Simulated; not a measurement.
The calculation used DFT PBE, scalar-relativistic, plane waves, PAW. Settings: cutoff 420 eV, Γ-centred meshes spaced at most about 0.3 Å⁻¹, and about 0.25 Å⁻¹ or finer for metals (2π included), Gaussian smearing. No spin polarisation.

Each guess is relaxed in cell and atoms at zero pressure, on a coarse mesh first where it starts far from rest and then on a converged one. The steps can't lower the symmetry of the start, but it can rise. Energies are static (0 K, no zero-point motion).

Two unrelaxed guesses for BeS2:

A.

```cif
data_structure
_symmetry_space_group_name_H-M 'I4/mmm'
_symmetry_Int_Tables_number 139
_cell_length_a 4.4964
_cell_length_b 4.4964
_cell_length_c 5.4295
_cell_angle_alpha 90.000
_cell_angle_beta 90.000
_cell_angle_gamma 90.000
_cell_volume 109.77
loop_
_atom_site_label
_atom_site_type_symbol
_atom_site_symmetry_multiplicity
_atom_site_Wyckoff_symbol
_atom_site_fract_x
_atom_site_fract_y
_atom_site_fract_z
_atom_site_occupancy
Be1 Be 2 a 0.00000 0.00000 0.00000 1
S1 S 4 c 0.00000 0.50000 0.00000 1
```

B.

```cif
data_structure
_symmetry_space_group_name_H-M 'I4/mmm'
_symmetry_Int_Tables_number 139
_cell_length_a 3.4563
_cell_length_b 3.4563
_cell_length_c 8.4189
_cell_angle_alpha 90.000
_cell_angle_beta 90.000
_cell_angle_gamma 90.000
_cell_volume 100.57
loop_
_atom_site_label
_atom_site_type_symbol
_atom_site_symmetry_multiplicity
_atom_site_Wyckoff_symbol
_atom_site_fract_x
_atom_site_fract_y
_atom_site_fract_z
_atom_site_occupancy
Be1 Be 2 a 0.00000 0.00000 0.00000 1
S1 S 4 e 0.00000 0.00000 0.33300 1
```

Question: Do they relax into the same structure? If not, which is lower?

Answer: No. A ends lower, by 139 meV/atom. A: I4/mmm at 18.3 Å³/atom → I4/mmm at 16.3 Å³/atom; B: I4/mmm at 16.8 Å³/atom → I4/mmm at 16.5 Å³/atom. Counting S atoms around Be (those within 1.25 times the shortest such distance or 1.15 times the sum of covalent radii; the shortest distance is added where it is long for a bond), the end of A has Be 4 and the end of B has Be 8 from 2.5 Å. The end of B holds S–S pairs (shortest 2.19 Å); in the end of A the shortest S–S distance is 2.50 Å, near bonding range too. End of A. Conventional cell: a = 4.424 Å, c = 4.991 Å. Around Be lie 4 S at 2.21 Å; S has 2 Be at 2.21 Å and 2 S at 2.50 Å. End of B. Conventional cell: a = 3.113 Å, c = 10.188 Å. Be has 8 S at 2.46 Å and 4 Be at 3.11 Å; around S lie 1 S at 2.19 Å and 4 Be at 2.46 Å.

Ends held by symmetry can be saddle points. Neither end is the lowest form computed: that has space group P-42_1m (No. 113) and lies 0.77 eV/atom below the better end. Even the lowest of the cells shown lies +0.19 eV/atom against the elements. Weakly bound directions are ill-defined at this level, which has no dispersion term (I4/mmm at 16.5 Å³/atom), and this can change margins and order among such cells. Some structure types and database cells were kept out of the candidates from the start, so a known form may be missing.
